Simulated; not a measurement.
# InCl (zincblende type): a single-point run

The task is a single-point run on InCl (zincblende type). The structure is shown as the input types it.

Computed with an electronic-structure code (DFT, PBEsol, PAW with the program's default frozen-core files, scalar-relativistic, unless a step's input says otherwise).

### Step 1. The starting structure

It takes space group F-43m (No. 216, cubic). Conventional cell: a = 5.535 Å, b = 5.535 Å, c = 5.535 Å, α = 90.00°, β = 90.00°, γ = 90.00°. In (site symmetry -43m) has 4 Cl at 2.40 Å in its first shell of neighbours. Cl (site symmetry -43m) has 4 In at 2.40 Å in its first shell of neighbours.

Structure file:

```
In Cl
1.0
     0.00000    2.76727    2.76727
     2.76727    0.00000    2.76727
     2.76727    2.76727    0.00000
In Cl
1 1
Direct
  0.00000 0.00000 0.00000
  0.25000 0.25000 0.25000
```

### Step 2. Running it

File input.yaml:

```yaml
crystal:
  lattice:
    - [0.0, 2.7672695711, 2.7672695711]
    - [2.7672695711, 0.0, 2.7672695711]
    - [2.7672695711, 2.7672695711, 0.0]
  atoms:
    - { symbol: In, position: [0.0, 0.0, 0.0] }
    - { symbol: Cl, position: [0.25, 0.25, 0.25] }
kpoints:
  mp_grid: { grid: [13, 13, 13] }
scf:
  occupations: { method: methfessel_paxton, width: 2.0 }
  max_iter: 100
hamiltonian:
  xc: pbesol
  pseudopotentials: { kind: paw }
output:
  forces: true
  stress: true
  eigenvalues: true
  populations: true
```

The run is started by

```sh
dft run input.yaml --threads 1 --pin off --max-ram 2048MiB --backend cpu --events-out ev --progress --plain --runs-dir out
```

What happens when this is run?

This run ends as converged. It gives a pressure of 39 GPa, which is large; a structure far from rest gives such values too, whatever the setting.

The suspect setting: scf.occupations.method is methfessel_paxton; scf.occupations.width is 2.0. Occupations are smeared over electronvolts, wider than many features of the bands.

Run again and compare: set scf.occupations.method to fermi_dirac and scf.occupations.width to 0.1.

Of two timed runs behind this (inputs of 2 atoms), the shorter took 7.5 s of wall time and the longer 9.1 s, on one thread of Arm Neoverse V1. The hosts were shared with other jobs. The program was a development build.
